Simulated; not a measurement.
MgZnO2 as one 4-atom ordering (R3m) on the zincblende lattice, relaxed with r2SCAN: 3 runs in a PAW code, each a construction of maximally localised Wannier functions. It is trigonal, R3m (No. 160); conventional cell a = 3.228 Å, c = 15.709 Å, 11.81 Å³ an atom. Mg has 4 O at 1.96–1.97 Å; Zn has 4 O at 1.97–1.98 Å; O has 3 Mg at 1.96 Å and 1 Zn at 1.97 Å; O has 1 Mg at 1.97 Å and 3 Zn at 1.98 Å. No spin polarisation and no zero-point or thermal motion; the cell was built from a prototype and may be hypothetical.

```yaml
crystal:
  lattice:
    - [1.61376, 0.93170, 5.23639]
    - [-1.61376, 0.93170, 5.23639]
    - [0.00000, -1.86341, 5.23639]
  atoms:
    - { symbol: Mg, position: [0.00124, 0.00124, 0.00124] }
    - { symbol: Zn, position: [0.49922, 0.49922, 0.49922] }
    - { symbol: O, position: [0.37384, 0.37384, 0.37384] }
    - { symbol: O, position: [0.87570, 0.87570, 0.87570] }
```

Windows count from the top of the filled bands; a dash means that no such window was set (without an outer window there is no disentanglement). Rows marked drawn have settings drawn at random (some not listed).

```csv
functional,SCF mesh,trial orbitals,functions,mesh,window (eV),frozen (eV),settings,Ω total (Å²),Ω invariant (Å²),largest spread (Å²),least projectability,"interpolation miss of the model's filled bands (eV, to the nearest computed level)"
PBE,8×8×8,"Zn d, O p",11,6×6×6,–,–,chosen,7.56,7.39,1.04,0.85,0.040
r2SCAN,8×8×8,"Zn d, O p",11,6×6×6,–,–,chosen,7.34,7.19,1.01,0.87,0.028
PBE,8×8×8,Zn d,5,6×6×6,-30.0 to +19.0,–,drawn,1.41,1.41,0.29,0.98,0.276
```

1 of the rows take their functions from a window without a frozen part or with a poor projection: such a subspace needn't follow the bands named, so its spread can't be set beside the others.

A dash in the last column means that the miss wasn't evaluated.

Cost: 3 timed runs behind this (inputs of 4 atoms) took 3.1 to 5.9 s of wall time each, on 4 threads of Intel Xeon Platinum 8488C (Sapphire Rapids). Launch command: `dft run input.yaml --threads 4 --pin off --max-ram 3686MiB --backend cpu --events-out ev --progress --plain --runs-dir out`. The hosts were shared with other jobs. The program was a development build.
